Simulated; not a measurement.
**RuN: levels along high-symmetry lines**

```
Ru N
1.0
     0.00000    2.15263    2.15263
     2.15263    0.00000    2.15263
     2.15263    2.15263    0.00000
Ru N
1 1
Direct
  0.00000 0.00000 0.00000
  0.50000 0.50000 0.50000
```

Atom numbers follow the list: Ru1, N2.

The cell was built from the rocksalt type and relaxed in the same program, and has space group Fm-3m; it needn't be a known or the stable phase.

Spin polarisation is left out, and whether a magnetic state lies lower isn't shown here.

These are results of an electronic-structure code, DFT, r2SCAN, all-electron LAPW, scalar-relativistic, not measurements.

The runs use a Γ-centred 14×14×14 k mesh, Fermi–Dirac smearing of 0.08 eV, basis error target 0.5 meV/atom, no spin polarisation.

Points in fractions of the reciprocal vectors of this cell: Γ (0, 0, 0), X (0.5, 0, 0.5), U (0.625, 0.25, 0.625), K (0.375, 0.375, 0.75), L (0.5, 0.5, 0.5), W (0.5, 0.25, 0.75). The path joins them by straight lines in the order Γ–X–U–K–Γ–L–W–X; legs that retrace an earlier one aren't tabulated. Energies are in eV from the Fermi level.

Q: Is there a gap?

A: none: with an odd electron count and no spin polarisation the bands can't all be full, a metal in this set-up (spin order or a larger cell could open a gap).

Q: List the levels between -20 and 4.5 eV at the symmetry points.

A: 
Γ: -18.35, -3.16 (×3), -2.61 (×3), -1.86 (×2)
X: -17.19, -6.19, -5.22, -3.75 (×2), -0.72, -0.09 (×2), 1.81
U: -16.76, -6.90, -6.35, -5.72, -2.39, -0.53, 0.17, 1.87, 2.39
K: -16.76, -6.90, -6.35, -5.72, -2.39, -0.53, 0.17, 1.87, 2.39
L: -16.03, -9.11, -7.08 (×2), -0.81 (×2), 0.43
W: -16.72, -6.66, -6.30 (×2), -1.00 (×2), -0.08, 1.18, 2.38

The run behind this (2 atoms in its input) needed 53 s (wall time) on one thread (processor not recorded). The program was a development build.
